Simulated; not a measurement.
An input:

```yaml
crystal:
  lattice:
    - [-1.7909177003, 1.7909177003, 1.7909177003]
    - [1.7909177003, -1.7909177003, 1.7909177003]
    - [1.7909177003, 1.7909177003, -1.7909177003]
  atoms:
    - { symbol: Cd, position: [0.0, 0.0, 0.0] }
hamiltonian:
  xc: rpbe
  pseudopotentials:
    kind: paw
    paw:
      Cd: "pseudopotentials/Cd.paw"
basis:
  ecutwfc: 420
  fft_grid_basis: typed
kpoints:
  mp_grid: { grid: [14, 14, 14], shift: [0, 0, 0] }
magnetization:
  spin_polarized: false
scf:
  occupations: { method: fermi_dirac, width: 0.1 }
  lower_state_search: "off"
output:
  stress: true
  write_density: true
  write_potential: true
  elf: true
  volumetric_format: npy
```

and its output:

```
Engine: dft, aarch64-unknown-linux-gnu
Pseudopotentials: kind: paw
Pseudopotential: Cd, paw, valence charge 20, recommended cutoff 420 eV (normal) 
Functional definition: RPBE
  parameter kappa = 0.804
  parameter beta = 0.06672455060314922
  exchange = rpbe_x(kappa = kappa, mu = beta*pi^2/3)
  correlation = pbe_c(beta = beta)
Crystal: 1 atoms, lattice volume = 22.977 Å³
Basis set: ecut = 420 eV, 429 PW (Γ)
Bands: 14, of which v1, the nominal top of the filled ones, is band 10 counted from 1 (9 counted from 0)
Symmetry: 48 space group operations
Space group: Im-3m (ITA 229), of the structure as read, at distance tolerance 2.8e-5 Å
k-points: 104 of 2744
Non-local potential: Cd, projectors of the file, l = 0: 3, l = 1: 2, l = 2: 2, l = 3: 1
PAW form: soft (Blöchl's): semilocal exchange-correlation on the pseudo side does not see the compensation charge
PAW frozen core: Cd, regenerated for the run's functional, and the local potential with it (the file was generated under x = pbe(κ = 0.804, μ = 0.2195149727645171), c = pbe(β = 0.06672455060314922))
PAW one-centre angular grid: Cd, 590 points (default); XC on 64 Gauss nodes
Initial density: superposition of atomic densities (neutral atoms: chi_scale 0, normalization atom), corrected by the library's trained network
Initial wavefunctions: pseudopotential atomic-orbital guess
Functional: x = rpbe, c = pbe(β = 0.06672455060314922)
SCF iter   1: F=—  HF=-8262.631756 eV  |F-HF|=—  |Δ(HF+E_count)|=         —  Δρ=4.09e-3  dr2=3.11e-3  ethr=1.77e-3  ⟨swp⟩=5.2  Hψ=7346  notcnv=0
SCF iter   2: F=—  HF=-8262.630935 eV  |F-HF|=—  |Δ(HF+E_count)|=   8.21e-4  Δρ=1.34e-3  dr2=3.60e-4  ethr=1.56e-5  ⟨swp⟩=2.1  Hψ=3070  notcnv=0
SCF iter   3: F=—  HF=-8262.630861 eV  |F-HF|=—  |Δ(HF+E_count)|=   7.45e-5  Δρ=4.34e-4  dr2=2.18e-5  ethr=1.80e-6  ⟨swp⟩=2.1  Hψ=2003  notcnv=0
SCF iter   4: F=—  HF=-8262.630885 eV  |F-HF|=—  |Δ(HF+E_count)|=   2.43e-5  Δρ=5.21e-5  dr2=3.03e-7  ethr=1.09e-7  ⟨swp⟩=2.7  Hψ=2296  notcnv=0
iter 5 did not close the SCF: its close was put off for the readings that it lacked (scf_convergence_deferred on its scf_iter line)
SCF iter   5: F=-8262.630886 eV  HF=-8262.630886 eV  |F-HF|=1.60e-8  |Δ(HF+E_count)|=   3.17e-7  Δρ=9.11e-6  dr2=1.12e-8  ethr=1.51e-9  ⟨swp⟩=2.8  Hψ=2390  notcnv=0
SCF iter   6: F=-8262.630886 eV  HF=-8262.630886 eV  |F-HF|=2.80e-10  |Δ(HF+E_count)|=   1.71e-8  Δρ=2.52e-6  dr2=7.82e-10  ethr=5.61e-11  ⟨swp⟩=4.1  Hψ=7028  notcnv=0
SCF 1 converged in 6 iterations: F = -8262.630886 eV  dr2 = 7.82e-10
SCF converged after 6 iterations
Free energy (F): -8262.630886 eV
Harris-Foulkes:  -8262.630886 eV  (|F-HF|=2.80e-10)
Internal energy: -8262.616677 eV  (E = F + TS)
E sigma→0 (E₀):  -8262.623781 eV
Entropy (-TS):   -0.014209 eV (-14.209 meV/atom)
Fermi energy:    13.705279 eV
--- Per-component energies (eV) ---
  E_band       = -411.644647
  E_kinetic    = 504.689514
  E_local      = -3021.853482  (includes V_loc(G=0)·N_el)
  E_nonlocal   = 31.094932
  E_hartree    = 1417.377593
  E_xc         = -177.236227
  E_vxc        = -221.848433  (∫ρ·V_xc dr)
  E_paw        = -4090.497576  (= ΣΔE_a)
  E_vpaw       = -538.481273  (= ΣTr[D̂ρ^β])
  E_aug_tail   = 0.000014  (compensation charges beyond the density's cutoff)
  E_ewald      = -2926.079265
  E_core_change = -0.112180  (= ΣΔE_core)
  E_smearing   = -0.014209  (= −TS)
  E_closure    = -0.000000  (closes the sum)
  Σ components = -8262.630886   (vs F -8262.630886, Δ=0.00e0)
--- Stress (GPa, compression-positive) ---
        3.084401       0.000000       0.000000
        0.000000       3.084401      -0.000000
       -0.000000       0.000000       3.084401
  P = ⅓ Tr σ = 3.0844 GPa (30.844 kbar)
--- Band table (eV; the first three rows and the last of 104) ---
  k-point 0: bands = ["-89.2832", "-50.3214", "-50.3214", "-50.3214", "4.5336", "4.5336", "4.5336", "5.1156", "5.1156", "5.2601", "28.2911", "28.2911", "28.2911", "29.4182"]
  k-point 1: bands = ["-89.2831", "-50.3228", "-50.3219", "-50.3213", "4.5187", "4.5382", "4.5773", "5.0986", "5.1161", "5.3967", "27.1260", "27.9869", "28.1699", "28.6371"]
  k-point 2: bands = ["-89.2828", "-50.3268", "-50.3235", "-50.3212", "4.4774", "4.5294", "4.7019", "5.0586", "5.1179", "5.8227", "24.5013", "26.8595", "27.2135", "27.8914"]
  k-point 103: bands = ["-89.2790", "-50.3448", "-50.3448", "-50.3448", "4.0970", "4.0970", "5.4134", "5.4134", "5.4134", "17.0919", "17.0919", "17.0919", "19.1625", "21.5037"]
```

Time and hardware: the RPBE equation of state behind this took 1.2 s on 2 threads (processor not recorded). The program was a development build.
